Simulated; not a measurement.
PtTe2 as a 1T monolayer was relaxed with 5 functionals, cell and atoms free, the symmetry of the start kept (meshes: PBE 6×6×1, r2SCAN 6×6×1, PBEsol 6×6×1, LDA 6×6×1, HSE06 6×6×1). Values at 0 K without nuclear motion; spin polarisation is off, and the phase may be a hypothetical one.

The LDA result:
```cif
data_structure
_symmetry_space_group_name_H-M 'P 1'
_symmetry_Int_Tables_number 1
_cell_length_a 3.9413
_cell_length_b 3.9413
_cell_length_c 30.5266
_cell_angle_alpha 90.000
_cell_angle_beta 90.000
_cell_angle_gamma 120.000
_cell_volume 410.67
loop_
_atom_site_label
_atom_site_type_symbol
_atom_site_fract_x
_atom_site_fract_y
_atom_site_fract_z
_atom_site_occupancy
Pt1 Pt 0.00000 0.00000 0.29482 1
Te1 Te 0.33333 0.66667 0.33973 1
Te2 Te 0.66667 0.33333 0.24991 1
```
The sheet repeats along a and b alone.

The sheet's in-plane cell has a = 3.941 Å, b = 3.941 Å (γ = 120.0°), and its outermost atoms lie 2.74 Å apart along the normal. Around Pt lie 6 Te at 2.66 Å; around Te lie 3 Pt at 2.66 Å.

**Question.** How does the cell change with r2SCAN?

**Answer.** a = 3.983 Å; the area differs by +2.1 % from LDA's. Pt is surrounded by 6 Te at 2.69 Å; Te is surrounded by 3 Pt at 2.69 Å.

**Question.** What lattice does PBE give?

**Answer.** a = 4.027 Å; the area differs by +4.4 % from LDA's. Pt has 6 Te at 2.71 Å; Te has 3 Pt at 2.71 Å.

**Question.** Held at the r2SCAN cell, what mean stress do LDA and PBE find, and does its sign point to their own minimum?

**Answer.** Yes. LDA -2.31 N/m, and its relaxed area is -2.1 % from r2SCAN's; PBE +1.20 N/m, and its relaxed area is +2.2 % from r2SCAN's. Compression counts positive, so a positive stress asks for a larger cell.

Cost: 7 timed runs behind this (inputs of 3 atoms) took 7 s to 2.3 min of wall time each (median 20 s), on 2 threads of AMD EPYC 7R13 (Zen 3), plus one NVIDIA H100 GPU for 5 of the runs. Among them: LDA single point, 7 s on 2 threads; PBE relaxation, 19 s on one NVIDIA H100 GPU, with 2 threads; PBEsol relaxation, 22 s on one NVIDIA H100 GPU, with 2 threads; HSE06 relaxation, 2.3 min on one NVIDIA H100 GPU, with 2 threads. This isn't a like-for-like benchmark. The hosts were shared with other jobs. The program was a development build.
